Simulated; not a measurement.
Theory: DFT PBE, scalar-relativistic, plane waves, PAW, and for the lanthanide a 4f-in-core norm-conserving potential. All cells share a 770 eV cutoff and Γ-centred k meshes spaced at most about 0.3 Å⁻¹ (about 0.25 or finer for metals, 2π included). No spin polarisation in the final relaxations.

These are static total energies at zero pressure.

Compare these two cells of ErBi, each relaxed at this level.

A.

```xyz
2
Lattice="0.0000 3.1381 3.1381 3.1381 0.0000 3.1381 3.1381 3.1381 0.0000" Properties=species:S:1:pos:R:3 pbc="T T T"
Er    3.1381    3.1381    3.1381
Bi    0.0000    0.0000    0.0000
```

B.

```xyz
4
Lattice="0.0000 3.8942 3.8942 3.8942 0.0000 3.8942 3.8942 3.8942 0.0000" Properties=species:S:1:pos:R:3 pbc="T T T"
Er    0.0000    0.0000    0.0000
Er    1.9471    1.9471    1.9471
Bi    5.8413    5.8413    5.8413
Bi    3.8942    3.8942    3.8942
```

**Question.** Which is lower in energy, and by how much?

**Answer.** A is lower, by 0.69 eV/atom. A has the rock salt type, space group Fm-3m (No. 225), 30.9 Å³/atom and no gap on its mesh; B has the NaTl (B32) type, space group Fd-3m (No. 227), 29.5 Å³/atom and no gap. Counting all near atoms (those within 1.25 times the shortest distance at each site; a plus sign parts nearer from farther groups), A has Er 6, Bi 6 and B has Er 8+6, Bi 8+6. The lower one is the more open, so pressure narrows the difference. In A, around Er lie 6 Bi at 3.14 Å; Bi has 6 Er at 3.14 Å. In B, Er has 4 Bi at 3.37 Å, 4 Er at 3.37 Å and 6 Bi at 3.89 Å; around Bi lie 4 Bi at 3.37 Å, 4 Er at 3.37 Å and 6 Er at 3.89 Å. Both come from invented guesses. The part of the Crystallography Open Database at hand lists ErBi in space group No. 225; sharing a group (Fm-3m) doesn't make a cell the listed structure.

These runs have no spin–orbit coupling, which can matter for Bi. Cells relaxed within their symmetry can be saddle points.

The lanthanide is trivalent by construction, without f bands, f moments or other valences.

Run times: of two of the runs behind this (PBE cell relaxation; inputs of 2 to 4 atoms), the shorter needed 91 s of wall time and the longer 1.9 min, on one thread of Arm Neoverse V1. Launch command: `dft run input.yaml --threads 1 --pin off --max-ram 2560MiB --backend cpu --events-out ev --progress --plain --runs-dir out`. The hosts were shared, so the times are rough. The program was a development build.
